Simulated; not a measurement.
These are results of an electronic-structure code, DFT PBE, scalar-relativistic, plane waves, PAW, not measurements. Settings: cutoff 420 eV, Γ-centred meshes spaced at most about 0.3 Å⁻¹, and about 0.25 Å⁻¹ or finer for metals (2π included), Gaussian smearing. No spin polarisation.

These are static total energies at zero pressure.

Two forms of Hf3Si2F were relaxed alike.

1.

```yaml
crystal:
  lattice:
    - [-2.58075, 2.58075, 4.62867]
    - [2.58075, -2.58075, 4.62867]
    - [2.58075, 2.58075, -4.62867]
  atoms:
    - { symbol: Hf, position: [0.75000, 0.25000, 0.50000] }
    - { symbol: Hf, position: [0.25000, 0.75000, 0.50000] }
    - { symbol: Hf, position: [0.00000, 0.00000, 0.00000] }
    - { symbol: Si, position: [0.30633, 0.30633, 0.00000] }
    - { symbol: Si, position: [0.69367, 0.69367, 0.00000] }
    - { symbol: F, position: [0.50000, 0.50000, 0.00000] }
```

2.

```yaml
crystal:
  lattice:
    - [5.43108, 0.00000, 0.00000]
    - [-2.71554, 4.70346, 0.00000]
    - [0.00000, 0.00000, 6.21343]
  atoms:
    - { symbol: Hf, position: [0.50000, 0.00000, 0.50000] }
    - { symbol: Hf, position: [0.00000, 0.50000, 0.50000] }
    - { symbol: Hf, position: [0.50000, 0.50000, 0.50000] }
    - { symbol: Si, position: [0.00000, 0.00000, 0.29938] }
    - { symbol: Si, position: [0.00000, 0.00000, 0.70062] }
    - { symbol: F, position: [0.00000, 0.00000, 0.00000] }
```

Question: Which form is favoured at zero pressure, and by what margin per atom?

Answer: Cell 1 is lower, by 256 meV/atom. Cell 1 has space group I4/mmm (No. 139), 20.6 Å³/atom and no gap on its mesh; cell 2 has space group P6/mmm (No. 191), 26.5 Å³/atom and no gap. Cell 2 holds Si–Si pairs (shortest 2.49 Å); in cell 1 the shortest Si–Si distance is 3.59 Å. The denser one is the lower, and pressure would at first widen the difference. In cell 1, Hf on a site of symmetry -4m2 is surrounded by 4 Si at 2.63 Å; Si has 1 F at 1.79 Å, 4 Hf at 2.63 Å and 1 Hf at 2.84 Å; F has 2 Si at 1.79 Å; 1 more site not described. In cell 2, Hf has 4 Hf at 2.72 Å and 4 Si at 2.99 Å; Si has 1 F at 1.86 Å, 1 Si at 2.49 Å and 6 Hf at 2.99 Å; F has 2 Si at 1.86 Å. Both come from invented guesses. The lowest form computed isn't among them: it has space group P-6m2 (No. 187), 17.2 Å³/atom and lies 276 meV/atom below the best shown.

These runs have no spin–orbit coupling, which can matter for Hf. A magnetic state wasn't ruled out in cells without spin, among them I4/mmm, P6/mmm. Cells relaxed within their symmetry can be saddle points. Some structure types and database cells were kept out of the candidates from the start, so a known form may be missing.
